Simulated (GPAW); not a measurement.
The system is CuTe.

```
Cu Te
1.0
     3.47530    0.00000    0.00000
     0.00000    3.47530    0.00000
     0.00000    0.00000    3.47530
Cu Te
1 1
Direct
  0.00000 0.00000 0.00000
  0.50000 0.50000 0.50000
```

The cell comes from a database or a generator and needn't be the stable form of this composition.

Base run:

```yaml
Program: GPAW 26.7.0
Functional: PBE
Potentials_or_basis: GPAW PAW data sets (gpaw-data 1.2.1)
Cutoff: 600 eV
Basis: pw
k_mesh: 6 × 6 × 6
Occupations: gaussian, width 0.05 eV
Spin: collinear spin, random start
Starting_moments: "[-0.04, 0.0] μB"
Hubbard_terms: Cu d U = 5 eV
```

Its results: band gap on the k mesh none (metal or under the smearing width); pressure -0.1 GPa; net moment 0.00 μB per cell.

The run is repeated on the same cell with these changes: hubbard terms from Cu d U = 5 eV to Cu d U = 8 eV; moments at the start from [-0.04, 0.0] to [-0.45, 0.0]. What comes out?

Band gap on the k mesh none (metal or under the smearing width); pressure 0.5 GPa; net moment 0.00 μB per cell.

Caveats: with these Cu and Au data sets, volumes or pressures lay over 1.5 % or 2 GPa off other programs in two to four cells of ten; the U is typed as a test and isn't derived for this compound.

Timing: of two timed runs behind this (PBE+U single point; inputs of 2 atoms), the shorter needed 9.3 s of wall time and the longer 9.5 s, on one thread of Intel Xeon 6975P-C (Granite Rapids). The hosts were shared with other jobs, which can slow a run.
